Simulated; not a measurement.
## Two states of RbMnV

```
Mn V Rb
1.0
     4.19106   -0.00900   -0.07060
    -0.00900    4.20213   -0.00249
    -0.13166   -0.00464    7.84711
Mn V Rb
2 2 2
Direct
  0.99976 0.99622 0.00775
  0.47830 0.51775 0.98466
  0.96412 0.47421 0.17428
  0.50082 0.00663 0.82784
  0.02565 0.51125 0.65212
  0.50984 0.00566 0.35552
```

Level: PBE, with U_eff = 4.86 eV on Mn d, U_eff = 5.88 eV on V d (atomic projectors); 420 eV; 4×4×3 (shifted by 0.5, 0, 0.5 steps) mesh; methfessel-paxton occupations (width 0.0143 eV); the program, fixed geometry.

State A: Mn1 down, Mn2 down, V3 up, V4 up (collinear spin). State B: Mn1 up, Mn2 up, V3 up, V4 down (collinear spin).

**Question.** Compare the two self-consistent states.

**Answer.** State A is lower by 253.3 meV an atom at zero smearing.

| state | free energy (meV/atom) | largest moment in a small sphere (μB) | net moment (μB/cell) | gap on mesh (eV) | pressure (GPa) | largest force (eV/Å) |
| --- | --- | --- | --- | --- | --- | --- |
| A | 0.0 | 3.85 | 1.25 | metal | 17.8 | 1.85 |
| B | 253.3 | 4.17 | 9.42 | metal | 23.1 | 3.58 |

Origin: a cell with some sites substituted, so it need not be a known compound. Caveats: the k mesh is coarse if the cell is a metal; atoms or cell far from equilibrium.

Of two timed runs behind this (inputs of 6 atoms), the shorter took 97 s of wall time and the longer 1.7 min, on one thread (processor not recorded). The program was a development build.
